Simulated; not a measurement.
**CsIrF$_{6}$: reading a single point**

```
F Ir Cs
1.0
     3.92548    2.26638    2.71262
    -3.92548    2.26638    2.71262
     0.00000   -4.53275    2.71262
F Ir Cs
6 1 1
Direct
  0.19260 0.92010 0.29050
  0.29050 0.19260 0.92010
  0.92010 0.29050 0.19260
  0.80740 0.07990 0.70950
  0.70950 0.80740 0.07990
  0.07990 0.70950 0.80740
  0.00000 0.00000 0.00000
  0.50000 0.50000 0.50000
```

Method: r2SCAN, no spin polarisation; PAW, plane waves to 500 eV, 6×6×6 Γ-centred mesh, gaussian occupations (width 0.1074 eV), atoms fixed.

**Question.** What do density and ELF say about some of the short contacts?

**Answer.** F–Ir at 1.86 Å: least valence density 1.10 e/Å³ and ELF 0.21 there. Cs–F at 3.11 Å: least valence density 0.07 e/Å³ and ELF 0.02 there. These are pseudo-fields; inside the PAW spheres they differ from the all-electron ones.

**Question.** Which element gives electrons and which takes them?

**Answer.** Bader charges in e: Cs +0.97, Ir +2.50, F -0.58. In the mean Ir gives up most and F takes most.

**Question.** Is it stable against the elements?

**Answer.** -2.06 eV an atom against the elements' usual phases (free molecules for gases, crystals otherwise, with no correction for O₂ or N₂), so it is bound against them; other compounds may still compete. Relaxing would lower it.

**Question.** What does the stress say?

**Answer.** The pressure is 3.5 GPa (compression positive), so with the atoms held at these fractions the cell would first expand; the forces are large, so a full relaxation may end otherwise.

**Question.** Metal or insulator?

**Answer.** It is a metal on this mesh, though the bands barely overlap, with about 12 states/eV a cell as the mean within 0.25 eV of the Fermi level, mostly Ir d (57 %) and F p (41 %).

**Question.** Which atom feels the largest force, and which way?

**Answer.** The largest is on F3 (and as large on other atoms): 0.97 eV/Å, components (-0.77, -0.19, 0.55). It makes 179° with the line to a nearest neighbour, Ir7 at 1.86 Å, pointing away from it.

Origin: a known structure type with other elements, at an estimated volume, so it need not be a known compound. Caveats: many states at the Fermi level without spin polarisation, so a magnetic state may lie lower; the Fermi level lies in a narrow band between gaps, which spin or distortion may split; correlation that this level lacks may open a gap in such a compound.

Run time: the run behind this (8 atoms in its input) took 1.8 min on one thread (processor not recorded). The program was a development build.
